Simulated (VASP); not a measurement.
## VASP 6.6.1 run: Mg₂Sn

INCAR

```
EDIFF = 1E-7
SIGMA = 0.02
GGA = PE
NBANDS = 16
ENCUT = 520
ISMEAR = -1
LWAVE = .FALSE.
LCHARG = .FALSE.
PREC = Accurate
LREAL = .FALSE.
ISIF = 2
NSW = 0
IBRION = -1
LASPH = .TRUE.
NELM = 120
NELMIN = 8
```

KPOINTS

```
KPOINTS created by Atomic Simulation Environment
0
Gamma
2 2 2
0 0 0
```

POSCAR

```
Sn Mg
 1.0000000000000000
     0.0000000000000000    3.3799352820999999    3.5151326934000000
     3.3799352820999999    0.0000000000000000    3.5151326934000000
     3.3799352820999999    3.3799352820999999    0.0000000000000000
 Sn  Mg
   1   2
Cartesian
  0.0000000000000000  0.0000000000000000  0.0000000000000000
  1.6899676410499997  1.6899676410499997  1.7575663466999998
  5.0699029231499990  5.0699029231499990  5.2726990401000000
```

The recommended PBE PAW datasets give the neutral cell 18 valence electrons.

Command

```
mpirun -np 1 vasp_std
```

OSZICAR

```
N       E                     dE             d eps       ncg     rms          rms(c)
DAV:   1     0.995083845003E+02    0.99508E+02   -0.82963E+03   128   0.117E+03
DAV:   2     0.233828099064E+01   -0.97170E+02   -0.94101E+02   136   0.312E+02
DAV:   3    -0.562038877608E+01   -0.79587E+01   -0.78575E+01   160   0.766E+01
DAV:   4    -0.584112964341E+01   -0.22074E+00   -0.22062E+00   176   0.139E+01
DAV:   5    -0.585056633837E+01   -0.94367E-02   -0.94366E-02   184   0.254E+00    0.394E+00
DAV:   6    -0.548700175808E+01    0.36356E+00   -0.45767E-01   144   0.309E+00    0.169E+00
DAV:   7    -0.545674523715E+01    0.30257E-01   -0.75904E-02   184   0.271E+00    0.973E-01
DAV:   8    -0.546437476092E+01   -0.76295E-02   -0.23674E-02   144   0.178E+00    0.427E-01
DAV:   9    -0.546318191525E+01    0.11928E-02   -0.55087E-03   160   0.561E-01    0.335E-01
DAV:  10    -0.546555598675E+01   -0.23741E-02   -0.18826E-03   160   0.311E-01    0.131E-01
DAV:  11    -0.546547990217E+01    0.76085E-04   -0.13997E-03   144   0.207E-01    0.743E-02
DAV:  12    -0.546541992325E+01    0.59979E-04   -0.15275E-04   160   0.710E-02    0.179E-02
DAV:  13    -0.546543746267E+01   -0.17539E-04   -0.64056E-05   160   0.470E-02    0.110E-02
DAV:  14    -0.546543444478E+01    0.30179E-05   -0.55549E-06   192   0.181E-02    0.200E-03
DAV:  15    -0.546543476288E+01   -0.31810E-06   -0.56799E-07   160   0.335E-03    0.108E-03
DAV:  16    -0.546543477678E+01   -0.13898E-07   -0.10771E-07   136   0.180E-03
   1 F= -.54654348E+01 E0= -.54613904E+01  d E =-.808869E-02
```

From OUTCAR

```
k-points           NKPTS =      4   k-points in BZ     NKDIM =      4   number of bands    NBANDS=     16

   NELECT =      18.0000    total number of electrons

   dimension x,y,z NGX =    36 NGY =   36 NGZ =   36
   dimension x,y,z NGXF=    72 NGYF=   72 NGZF=   72

  energy-cutoff  :      520.00
  volume of cell :       80.31
      direct lattice vectors                 reciprocal lattice vectors
     0.000000000  3.379935282  3.515132693    -0.147931827  0.147931827  0.142242141
     3.379935282  0.000000000  3.515132693     0.147931827 -0.147931827  0.142242141
     3.379935282  3.379935282  0.000000000     0.147931827  0.147931827 -0.142242141

 k-points in reciprocal lattice and weights: KPOINTS created by Atomic Simulation Env
   0.00000000  0.00000000  0.00000000       0.125
   0.50000000  0.00000000  0.00000000       0.500
   0.50000000  0.50000000  0.00000000       0.125
   0.50000000  0.00000000  0.50000000       0.250

 E-fermi :   4.0397

 k-point     1 :       0.0000    0.0000    0.0000
  band No.  band energies     occupation
      1     -16.9202      2.00000
      2     -16.8882      2.00000
      3     -16.8748      2.00000
      4     -16.8748      2.00000
      5     -16.8338      2.00000
      6      -4.8526      2.00000
      7       4.0280      1.28528
      8       4.0988      0.09899
      9       4.0988      0.09899
     10       5.3037      0.00000
     11       6.1247      0.00000
     12       6.1247      0.00000
     13       6.2385      0.00000
     14       7.8631      0.00000
     15       9.2020      0.00000
     16       9.3421      0.00000

 k-point     2 :       0.5000    0.0000    0.0000
  band No.  band energies     occupation
      1     -16.9175      2.00000
      2     -16.8885      2.00000
      3     -16.8738      2.00000
      4     -16.8718      2.00000
      5     -16.8329      2.00000
      6      -3.6520      2.00000
      7      -0.6066      2.00000
      8       3.1505      2.00000
      9       3.3745      2.00000
     10       4.5625      0.00000
     11       6.1886      0.00000
     12       6.3699      0.00000
     13       8.0284      0.00000
     14      10.6302      0.00000
     15      10.9031      0.00000
     16      11.4581      0.00000

 k-point     3 :       0.5000    0.5000    0.0000
  band No.  band energies     occupation
      1     -16.9227      2.00000
      2     -16.8860      2.00000
      3     -16.8695      2.00000
      4     -16.8695      2.00000
      5     -16.8352      2.00000
      6      -3.2390      2.00000
      7      -0.5532      2.00000
      8       2.1492      2.00000
      9       2.1492      2.00000
     10       4.0608      0.51667
     11       4.4423      0.00000
     12      11.1667      0.00000
     13      11.1667      0.00000
     14      11.4629      0.00000
     15      12.0499      0.00000
     16      12.0807      0.00000

 ...

  Total        0.5102643      0.5102643      1.6018597      0.0000000      0.0000000      0.0000000
  in kB       10.1792851     10.1792851     31.9555708      0.0000000      0.0000000      0.0000000
  external PRESSURE =      17.4380470 kB  Pullay stress =       0.0000000 kB

 POSITION                                       TOTAL-FORCE (eV/Angst)
 -----------------------------------------------------------------------------------
      0.00000      0.00000      0.00000        -0.000000      0.000000     -0.000000
      1.68997      1.68997      1.75757        -0.000000     -0.000000     -0.000000
      5.06990      5.06990      5.27270         0.000000      0.000000      0.000000
 -----------------------------------------------------------------------------------
    total drift:                               -0.000000      0.000000      0.000000

  FREE ENERGIE OF THE ION-ELECTRON SYSTEM (eV)
  ---------------------------------------------------
  free  energy   TOTEN  =        -5.4654347768 eV

  energy  without entropy=       -5.4573460852  energy(sigma->0) =       -5.46139043
```

It converged. Results: gap between bands v and c on the k mesh -0.34 eV (bands overlap: a metal); least direct gap on the k mesh 1.19 eV; pressure 1.7 GPa. Band v is the last that the valence electrons fill when counted band by band, and c is the next.

On sound settings PBE gives a gap of -0.41 eV on its mesh and a pressure of -0.7 GPa for the intended cell.

The run took about 9 s on one core of a shared host (Intel Xeon Platinum 8488C) and held 0.2 GiB at most.
